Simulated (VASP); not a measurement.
Crystal: Ga2SnO.

```
Ga Sn O
1.0
     4.03786    0.00000    0.00000
     0.00000    4.03786    0.00000
     0.00000    0.00000    4.17005
Ga Sn O
2 1 1
Cartesian
  0.0000 2.0189 2.0850
  2.0189 0.0000 2.0850
  2.0189 2.0189 0.0000
  0.0000 0.0000 0.0000
```

The cell was built by a generator and needn't be a form met in nature.

| Item | Value |
| --- | --- |
| Program | VASP 6.6.1 |
| Task | relaxation of cell and atoms |
| Functional | PBE |
| Potentials or basis | VASP PAW PBE potentials, release 64 (Ga_d, Sn_d, O) |
| Cutoff | 520 eV |
| k mesh | 4 × 4 × 4 |
| Occupations | gaussian, width 0.15 eV |
| Spin | no spin polarisation |

At the start: pressure 4.0 GPa; volume 17.00 Å³/atom.

**Question.** Where does the relaxation end?

**Answer.** Over 15 steps the energy falls by 230.1 meV/atom and the volume is 17.44 Å³/atom (+2.6 %); space group P4/mmm (No. 123, to 0.05 Å).

The path:
| step | energy change (eV) | largest force (eV/Å) | pressure (GPa) | volume (Å³) |
| --- | --- | --- | --- | --- |
| 1 | 0.0000 | 0.0000 | 3.98 | 67.99 |
| 2 | -0.1765 | 0.0000 | -0.09 | 72.18 |
| 3 | -0.2422 | 0.0000 | -3.89 | 76.43 |
| 4 | -0.3578 | 0.0000 | -4.11 | 76.68 |
| 5 | -0.6433 | 0.0000 | -4.91 | 76.91 |
| 6 | -0.6315 | 0.0000 | -4.20 | 75.26 |
| 7 | -0.7465 | 0.0000 | -6.31 | 76.73 |
| 8 | -0.7536 | 0.0000 | -5.17 | 75.89 |
| 9 | -0.7843 | 0.0000 | -6.00 | 76.52 |
| 10 | -0.9073 | 0.0000 | -0.25 | 70.28 |
| 11 | -0.9080 | 0.0000 | -2.04 | 70.67 |
| 12 | -0.9077 | 0.0000 | 0.42 | 70.40 |
| 13 | -0.9079 | 0.0000 | -0.96 | 70.53 |
| 14 | -0.9177 | 0.0000 | 0.17 | 70.05 |
| 15 | -0.9203 | 0.0000 | 0.25 | 69.76 |

Final structure:
```
CELL_PARAMETERS angstrom
3.61499 0.00000 0.00000
0.00000 3.61499 0.00000
0.00000 0.00000 5.33849
ATOMIC_POSITIONS crystal
Ga 0.00000 0.50000 0.50000
Ga 0.50000 0.00000 0.50000
Sn 0.50000 0.50000 0.00000
O 0.00000 0.00000 0.00000
```

Caveat: the k mesh is coarse (spacing up to 0.39 Å⁻¹), so the values aren't converged.

Run time: the PBE cell relaxation behind this (4 atoms in its input) took 3.1 min on one MPI rank of Intel Xeon Platinum 8259CL (Skylake/Cascade Lake). The command was `mpirun -np 1 vasp_std > vasp.out`. The host was shared with other jobs.
